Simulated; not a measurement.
**Structures of Ba$_{2}$B$_{3}$: which is lowest?**

Plane-wave DFT with scalar-relativistic PAW potentials, cutoff 420 eV, Γ-centred meshes chosen by cell and gap, Gaussian smearing with energies taken to zero width. Every cell was relaxed (cell and atoms) in a run of its own, within the symmetry of its start. Functional: PBE.

Relaxed structures (starts from databases or built by putting these elements on another compound's sites):
A. P321, 5 atoms in the computed cell, a = 5.800 Å, c = 4.062 Å; sites (symmetry × multiplicity) Ba 3.. × 2, B .2. × 3; start: built
B. R32, 5 atoms in the computed cell, a = 6.420 Å, c = 11.684 Å; sites (symmetry × multiplicity) Ba 3. × 6, B .2 × 9; start: built

Q: Rank them by energy. Could pressure change the order?

A:
```tsv
structure	group	E − E(lowest) (meV/atom)	V (Å³/atom)	gap on mesh (eV)
B	R32	0.0	27.81	0.00
A	P321	85	23.67	0.00
```

B is lowest, 85 meV/atom under A. A is denser by 4.14 Å³/atom, so pressure favours it: ΔE/ΔV, with ΔE in eV and 1 eV/Å³ = 160.2 GPa, gives about 3.3 GPa for equal enthalpy if both cells were rigid, a rough figure since the two compress differently. Other structures may lie lower than all of these, and vibrations aren't counted.

Spin-orbit coupling is left out, which matters for the bands of heavy elements.

Run times: two timed runs behind this (PBE cell relaxation; inputs of 5 atoms) needed 86 s of wall time each, on one thread of Intel Xeon Platinum 8259CL (Skylake/Cascade Lake). Launch command: `dft run input.yaml --threads 1 --pin off --max-ram 2560MiB --backend cpu --events-out ev --progress --plain --runs-dir out`. The hosts were shared, so the times are rough. The program was a development build.
